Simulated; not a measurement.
Structure relaxation of CsCaH₃

Theory: DFT PBE, scalar-relativistic, plane waves, PAW. Cutoff 420 eV, Γ-centred k mesh, Gaussian smearing, no spin polarisation in the final step.

CsCaH₃ was placed on the calcite structure type (R-3c, No. 167), with Cs in place of Ca, Ca in place of C, H in place of O, at a guessed volume.

```
Cs Ca H
1.0
     2.93948    1.69711    6.79654
    -2.93948    1.69711    6.79654
     0.00000   -3.39422    6.79654
Cs Ca H
2 2 6
Direct
  0.00000 0.00000 0.00000
  0.50000 0.50000 0.50000
  0.25000 0.25000 0.25000
  0.75000 0.75000 0.75000
  0.51200 0.98800 0.25000
  0.25000 0.51200 0.98800
  0.98800 0.25000 0.51200
  0.48800 0.01200 0.75000
  0.75000 0.48800 0.01200
  0.01200 0.75000 0.48800
```

Cell and atoms relax at zero pressure; the relaxation can't lower the symmetry of the start. After a coarse first stage the cell is made exact in the group found at 0.06 Å.

Energies over the elements count from the elements' standard structures at the same level (H₂ as a molecule), with no empirical corrections.

Q: Describe the relaxed structure.

A: It keeps R-3c (No. 167). The result still has the calcite structure. Conventional cell: a = 7.310 Å, c = 18.778 Å. Cs is coordinated by 6 H at 3.04 Å; around Ca lie 3 H at 2.13 Å; around H lie 1 Ca at 2.13 Å.

```
Cs Ca H
1.0
     3.65489    2.11015    6.25945
    -3.65489    2.11015    6.25945
     0.00000   -4.22030    6.25945
Cs Ca H
2 2 6
Direct
  0.00000 0.00000 0.00000
  0.50000 0.50000 0.50000
  0.25000 0.25000 0.25000
  0.75000 0.75000 0.75000
  0.54110 0.95890 0.25000
  0.25000 0.54110 0.95890
  0.95890 0.25000 0.54110
  0.45890 0.04110 0.75000
  0.75000 0.45890 0.04110
  0.04110 0.75000 0.45890
```

Q: What are its volume, energy, density and gap?

A: The volume per atom is 28.97 Å³ and the density is 2.02 g/cm³. The energy over the elements is -0.098 eV/atom and the gap on the 6×6×6 mesh is 3.03 eV.

The final run used a 6×6×6 mesh on its 10-atom cell and 0.02 eV smearing. A structure relaxed within its symmetry needn't be a true minimum.

Cost: 3 runs of about 1.8 core-minutes in all, on Intel Xeon 6975P-C (Granite Rapids) (shared hosts).